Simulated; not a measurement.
Level of theory: DFT PBE, scalar-relativistic, plane waves, PAW. All cells share a 420 eV cutoff and Γ-centred k meshes spaced at most about 0.3 Å⁻¹ (about 0.25 or finer for metals, 2π included). No spin polarisation.

These are static total energies at zero pressure.

Two relaxed structures of TaAl3O:

A.

```
CELL_PARAMETERS angstrom
5.60761 0.00000 0.00000
-2.80381 4.85634 0.00000
0.00000 0.00000 3.84988
ATOMIC_POSITIONS crystal
Ta 0.00000 0.00000 0.50000
Al 0.50000 0.00000 0.50000
Al 0.00000 0.50000 0.50000
Al 0.50000 0.50000 0.50000
O 0.00000 0.00000 0.00000
```

B.

```
CELL_PARAMETERS angstrom
4.09932 0.00000 0.00000
0.00000 4.09932 0.00000
0.00000 0.00000 4.09932
ATOMIC_POSITIONS crystal
Ta 0.50000 0.50000 0.50000
Al 0.00000 0.00000 0.50000
Al 0.50000 0.00000 0.00000
Al 0.00000 0.50000 0.00000
O 0.00000 0.00000 0.00000
```

Question: Which form is favoured at zero pressure, and by what margin per atom?

Answer: B is lower, by 199 meV/atom. A has space group P6/mmm (No. 191), 21.0 Å³/atom and no gap on its mesh; B has the antiperovskite type, space group Pm-3m (No. 221), 13.8 Å³/atom and no gap. Counting Al or Ta atoms around O (for each partner element, those within 1.25 times its shortest distance or 1.15 times the sum of covalent radii, where it is the nearest in units of that sum or under 1.3), A has O 2 and B has O 6. The denser one is the lower, and pressure would at first widen the difference. Both come from invented guesses. Shaken at random and relaxed again, B came back.

Spin–orbit coupling, which can matter for Ta, is left out. Cells without such a test can be saddle points.
